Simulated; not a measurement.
Theory: DFT PBE, scalar-relativistic, plane waves, PAW. Settings: cutoff 420 eV, Γ-centred meshes spaced at most about 0.3 Å⁻¹ (2π included), Gaussian smearing. No spin polarisation.

Each guess is relaxed in cell and atoms at zero pressure, on a coarse mesh first where it starts far from rest and then on a converged one. The steps can't lower the symmetry of the start, but it can rise. Energies are static (0 K, no zero-point motion).

Two unrelaxed guesses for NaAg2I3:

A.

Space group P4/mmm (No. 123). a = 5.091 Å, b = 5.091 Å, c = 7.770 Å, α = 90.00°, β = 90.00°, γ = 90.00°
```json
{"atom": "Na", "site": "1b", "symmetry": "4/mmm", "x": "0.0000", "y": "0.0000", "z": "0.5000"}
{"atom": "Ag", "site": "2g", "symmetry": "4mm", "x": "0.0000", "y": "0.0000", "z": "0.8669"}
{"atom": "I", "site": "2h", "symmetry": "4mm", "x": "0.5000", "y": "0.5000", "z": "0.6553"}
{"atom": "I", "site": "1c", "symmetry": "4/mmm", "x": "0.5000", "y": "0.5000", "z": "0.0000"}
```

B.

Space group R-3m:H (No. 166). a = 6.264 Å, b = 6.264 Å, c = 17.831 Å, α = 90.00°, β = 90.00°, γ = 120.00°
```
atom  site  symmetry       x       y       z
  Na    3b       -3m  0.3333  0.6667  0.1667
  Ag    6c        3m  0.6667  0.3333  0.1344
   I    9e      .2/m  0.5000  0.0000  0.0000
```

Question: Which guess leads to the lower structure, and by how much?

Answer: B ends lower, by 104 meV/atom. A: P4/mmm at 33.6 Å³/atom → P4/mmm at 30.0 Å³/atom; B: R-3m at 33.7 Å³/atom → R-3m at 53.2 Å³/atom. Counting I atoms around Ag and Na (those within 1.25 times the shortest such distance or 1.15 times the sum of covalent radii), the end of A has Na 8, Ag 8 and the end of B has Na 6, Ag 3. End of A. Conventional cell: a = 3.916 Å, c = 11.749 Å. Na is surrounded by 8 I at 3.44 Å, 4 Na at 3.92 Å and 2 Ag at 4.00 Å; Ag is surrounded by 8 I at 3.34–3.39 Å, 5 Ag at 3.74–3.92 Å and 1 Na at 4.00 Å; around I on a site of symmetry 4mm lie 4 Ag at 3.39 Å, 4 Na at 3.44 Å and 6 I at 3.83–4.08 Å; 1 more site not described. End of B. Conventional cell: a = 9.138 Å, c = 13.244 Å. Na is surrounded by 2 Ag at 3.11 Å and 6 I at 3.44 Å; around Ag lie 3 I at 2.79 Å and 1 Na at 3.11 Å; I has 2 Ag at 2.79 Å and 2 Na at 3.44 Å.

Ends held by symmetry can be saddle points. Spin–orbit coupling, which can matter for I, is left out.
